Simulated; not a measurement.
ZrCu in the CsCl-type structure: a workflow

Method: PBE, scalar-relativistic; no spin polarisation; PAW, 420 eV, Γ-centred 10×10×10 mesh, 0.05 eV Gaussian smearing; PAW files: the program's generated set soft_2.

The structure was built from a prototype; whether the compound forms in it isn't claimed.

Starting cell:

```cif
data_structure
_symmetry_space_group_name_H-M 'P 1'
_symmetry_Int_Tables_number 1
_cell_length_a 3.2273
_cell_length_b 3.2273
_cell_length_c 3.2273
_cell_angle_alpha 90.000
_cell_angle_beta 90.000
_cell_angle_gamma 90.000
_cell_volume 33.61
loop_
_atom_site_label
_atom_site_type_symbol
_atom_site_fract_x
_atom_site_fract_y
_atom_site_fract_z
_atom_site_occupancy
Zr1 Zr 0.00000 0.00000 0.00000 1
Cu1 Cu 0.50000 0.50000 0.50000 1
```

The first steps of the search for zero pressure:

| run | level | k-mesh | kind | V (Å³/atom) | P (GPa) | gap on the mesh (eV) |
| --- | --- | --- | --- | --- | --- | --- |
| 1 | PBE | 10×10×10 | fixed cell | 16.81 | 5.1 | metal |

**Question.** At which volume does PBE reach zero pressure?

**Answer.** 17.49 Å³/atom, about 4.1 % over the start.

The steps that followed:

| run | level | k-mesh | kind | V (Å³/atom) | P (GPa) | E − E(final) (meV/atom) | gap on the mesh (eV) |
| --- | --- | --- | --- | --- | --- | --- | --- |
| 2 | PBE | 10×10×10 | fixed cell | 17.38 | 0.7 | 0.3 | metal |
| 3 | PBE | 10×10×10 | fixed cell | 17.49 | 0.0 | 0.0 | metal |

Cell and atoms are those of this level's equilibrium.

The final structure (symmetry read at 0.01 Å). Symmetry: Pm-3m, No. 221, cubic system. The conventional cell has a = 3.271 Å, b = 3.271 Å, c = 3.271 Å, α = 90.00°, β = 90.00°, γ = 90.00°. Zr (site symmetry m-3m) is surrounded by 8 Cu at 2.83 Å. Around Cu (site symmetry m-3m) lie 8 Zr at 2.83 Å. (Neighbours are counted to 15 % beyond the shortest distance.)

At the final geometry the gap, band path included, is zero (metallic). The equation of state gives B0 = 119 GPa and B0′ = 4.2. Against the elements' standard states, run alike and uncorrected, the formation energy is -0.12 eV/atom. 

**Why it comes out so.**

With 31 valence electrons in the calculation's cell and no magnetic order, the bands, two electrons each, can't all be full or empty: band theory demands a metal. (Only strong correlation, outside this picture, could make a Mott insulator of it.)

Run times: 11 of the runs behind this (PBE single point; inputs of 2 atoms) took 1.1 to 8.6 s of wall time each (median 1.1 s), on 2 threads of Arm Neoverse V1. Launch command: `dft run input.yaml --threads 2 --pin off --max-ram 2662MiB --backend cpu --events-out ev --progress --plain --runs-dir out`. The hosts were shared with other jobs. The program was a development build.
